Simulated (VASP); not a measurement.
The system is SnGe.

```
Sn Ge
1.0
     0.00000    2.87004    2.87004
     2.87004    0.00000    2.87004
     2.87004    2.87004    0.00000
Sn Ge
1 1
Direct
  0.00000 0.00000 0.00000
  0.50000 0.50000 0.50000
```

The cell was built by a generator and needn't be a form met in nature.

Base run:

```yaml
Program: VASP 6.6.1
Functional: PBEsol
Potentials_or_basis: VASP PAW PBE potentials, release 64 (Sn_d, Ge_d)
Cutoff: 520 eV
k_mesh: 6 × 6 × 6
Occupations: fermi-dirac, width 0.02 eV
Spin: no spin polarisation
```

Its results: band gap on the k mesh none (metal or under the smearing width); pressure -0.9 GPa.

Q: The run is repeated on the same cell with these changes: functional from PBEsol to PBE-based screened hybrid; k mesh from 6 × 6 × 6 to 4 × 4 × 4. What comes out?

A: Band gap on the k mesh none (metal or under the smearing width); pressure 3.6 GPa.

Several settings changed at once, so the effect can't be laid on one alone.

Caveats: some runs use coarse meshes; the PAW data sets were made with another functional, which shifts forces and pressure a little.

Timing: of two timed runs behind this (inputs of 2 atoms), the shorter took 9.5 s of wall time and the longer 10 min, on one MPI rank of AMD EPYC 9R14 (Zen 4). Of these: PBEsol single point, 9.5 s. Launch command: `mpirun -np 1 vasp_std > vasp.out`. The hosts were shared with other jobs.
